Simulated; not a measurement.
# CaCrO3 (Pm-3m) at 3 levels of theory

One geometry, relaxed with PBE; plane waves with PAW potentials, scalar-relativistic. Collinear spin, ending at 2.0 μB a primitive cell. Gaps are the least over mesh and band path; pressure is positive in compression.

```xyz
5
Lattice="3.7803 0.0000 0.0000 0.0000 3.7803 0.0000 0.0000 0.0000 3.7803" Properties=species:S:1:pos:R:3 pbc="T T T"
Ca    1.8901    1.8901    1.8901
Cr    0.0000    0.0000    0.0000
O     1.8901    0.0000    0.0000
O     0.0000    1.8901    0.0000
O     0.0000    0.0000    1.8901
```

| level | cutoff (eV) | k mesh | gap (eV) | pressure (GPa) | largest moment (μB) |
| --- | --- | --- | --- | --- | --- |
| PBE | 420 | 10×10×10 | 0 | 0.0 | 1.55 |

Problem. What comes out on the same cell with r2SCAN, PBEsol?

Solution.
```
 level  cutoff (eV)    k mesh  gap (eV)  pressure (GPa)  largest moment (μB)
r2SCAN          500  10×10×10         0            -4.4                 1.67
PBEsol          420  10×10×10         0            -7.2                 1.49
```

The state reached may not be the lowest one. Moments started parallel, and an antiferromagnetic order may lie lower.

The structure comes from a generated guess; another structure or a mixture of phases may lie lower.

Run times: 4 of the runs behind this (inputs of 5 atoms) took 59 to 89 s of wall time each, on one thread of AMD EPYC 7R43 (Zen 3). Among them: PBEsol single point, 59 s; PBE cell relaxation, 63 s; r2SCAN single point, 89 s. This isn't a like-for-like benchmark. The hosts were shared, and the program was a development build.
